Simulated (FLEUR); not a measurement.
TePd: single point with r2SCAN+U

TePd:

```
CELL_PARAMETERS angstrom
4.03477 0.00000 0.00000
-2.01739 3.49422 0.00000
0.00000 0.00000 3.93774
ATOMIC_POSITIONS crystal
Pd 0.00000 0.00000 0.00000
Te 0.66667 0.33333 0.50000
```

Measurements of this composition are mostly on another form, of space group No. 194.

```
Program                  : FLEUR MaX-R8.1 (later development tree)
Task                     : single point
Functional               : r2SCAN
Potentials or basis      : all-electron
Basis                    : FLAPW
Kmax                     : 4.1 1/bohr
k mesh                   : 5 × 5 × 5
Occupations              : gaussian, width 0.05 eV
Spin                     : collinear spin, ferromagnetic start
Starting moments         : [2.0, 0.0] μB
Hubbard terms            : Pd d U = 2 eV, J = 0.7 eV
Hund's J (eV)            : 0.7
Gmax                     : 12.7 1/bohr
Muffin-tin radii         : Pd 2.66, Te 2.53 bohr
lmax                     : Pd 10, Te 10
lnonsphr                 : Pd 10, Te 10
Local orbitals a species : Pd 4, Te 6
Max iterations           : 100
Mixing factor            : 0.05
Mixer                    : Anderson
Mixer history            : 50
Density convergence      : 0.0002 me/bohr^3
```

```
Net moment                                            : 0.29 μB per cell
Site moments                                          : Pd +0.13; Te +0.10 μB
Valence electrons inside the program's atomic spheres : Pd 17.01; Te 19.56 (radii Pd 2.66, Te 2.53 bohr)
```

Levels at points of the mesh, in eV from the Fermi level:
Spin up:
```csv
k point,band 16,band 17,band 18,band 19,band 20,band 21,band 22,band 23,band 24,band 25
"(0.00, 0.00, 0.00)",-2.69,-2.01,-2.01,-1.05,0.82,0.82,2.39,6.73,7.44,7.44
```
Spin down:
```csv
k point,band 18,band 19,band 20,band 21,band 22,band 23
"(0.00, 0.00, 0.00)",-1.76,-0.87,0.95,0.95,2.43,6.80
```

Eigenvalues of the final occupation matrices:
```csv
site,spin,trace,eigenvalues
atom type 1,1,4.34,0.82 0.82 0.89 0.89 0.92
atom type 1,2,4.22,0.78 0.78 0.87 0.87 0.92
```

Core levels (eV from the Fermi level):
| atom | levels |
| --- | --- |
| 1 Pd | 1s1/2 -24152.2, 2s1/2 -3523.6, 2p1/2 -3267.7, 2p3/2 -3108.3, 3s1/2 -633.5, 3p1/2 -532.6, 3p3/2 -504.8, 3d3/2 -326.3, 3d5/2 -320.8 |
| 2 Te | 1s1/2 -31604.6, 2s1/2 -4841.2, 2p1/2 -4535.0, 2p3/2 -4260.5, 3s1/2 -959.8, 3p1/2 -834.0, 3p3/2 -782.8, 4s1/2 -159.6, 3d3/2 -561.2, 3d5/2 -550.5 |

Wall time 3.5 min on 1 thread of Arm Neoverse V1, on a shared host, peak memory 0.21 GiB.

Caveat: with Gaussian smearing the program prints no entropy term, so the energy of a metal isn't a free energy; the meta-GGA is that of a development version, with a GGA for the radial functions and cores and without core tails; the U is typed as a test and isn't derived for this compound. Spin-orbit coupling is left out, which matters for the levels of Te.
